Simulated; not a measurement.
Method: DFT PBE, scalar-relativistic, plane waves, PAW. Settings: cutoff 420 eV, Γ-centred meshes spaced at most about 0.3 Å⁻¹, and about 0.25 Å⁻¹ or finer for metals (2π included), Gaussian smearing. No spin polarisation.

Temperature and zero-point effects are left out.

Two forms of Mo2W were relaxed alike.

A.

```cif
data_structure
_symmetry_space_group_name_H-M 'I4/mmm'
_symmetry_Int_Tables_number 139
_cell_length_a 3.1680
_cell_length_b 3.1680
_cell_length_c 9.5078
_cell_angle_alpha 90.000
_cell_angle_beta 90.000
_cell_angle_gamma 90.000
_cell_volume 95.42
loop_
_atom_site_label
_atom_site_type_symbol
_atom_site_symmetry_multiplicity
_atom_site_Wyckoff_symbol
_atom_site_fract_x
_atom_site_fract_y
_atom_site_fract_z
_atom_site_occupancy
Mo1 Mo 4 e 0.00000 0.00000 0.33331 1
W1 W 2 a 0.00000 0.00000 0.00000 1
```

B.

```cif
data_structure
_symmetry_space_group_name_H-M 'Fmmm'
_symmetry_Int_Tables_number 69
_cell_length_a 3.1697
_cell_length_b 4.4845
_cell_length_c 13.4377
_cell_angle_alpha 90.000
_cell_angle_beta 90.000
_cell_angle_gamma 90.000
_cell_volume 191.01
loop_
_atom_site_label
_atom_site_type_symbol
_atom_site_symmetry_multiplicity
_atom_site_Wyckoff_symbol
_atom_site_fract_x
_atom_site_fract_y
_atom_site_fract_z
_atom_site_occupancy
Mo1 Mo 8 i 0.50000 0.00000 0.16692 1
W1 W 4 a 0.00000 0.00000 0.00000 1
```

Question: Which arrangement of the elements on these sites is preferred, and by what margin?

Answer: A is lower, by 8 meV/atom. The two share one framework of sites and differ in which element sits where. A has the MoSi2 (C11b) type, space group I4/mmm (No. 139), 15.9 Å³/atom and no gap on its mesh; B has Mo and W ordered on bcc sites, space group Fmmm (No. 69), 15.9 Å³/atom and no gap. Counting all near atoms (those within 1.25 times the shortest distance at each site; a plus sign parts nearer from farther groups), A and B both have Mo 8+6, W 8+6. In A, Mo has 4 Mo at 2.74 Å, 4 W at 2.74 Å, 5 Mo at 3.17 Å and 1 W at 3.17 Å; around W lie 8 Mo at 2.74 Å, 4 W at 3.17 Å and 2 Mo at 3.17 Å. In B, Mo has 6 Mo at 2.74–2.75 Å, 2 W at 2.75 Å, 4 Mo at 3.16–3.17 Å and 2 W at 3.17 Å; W has 4 W at 2.75 Å, 4 Mo at 2.75 Å, 2 W at 3.17 Å and 4 Mo at 3.17 Å. Both come from invented guesses.

The k mesh leaves some 4 meV/atom of noise in the energy of each metallic cell. These runs have no spin–orbit coupling, which can matter for W. Cells relaxed within their symmetry can be saddle points.
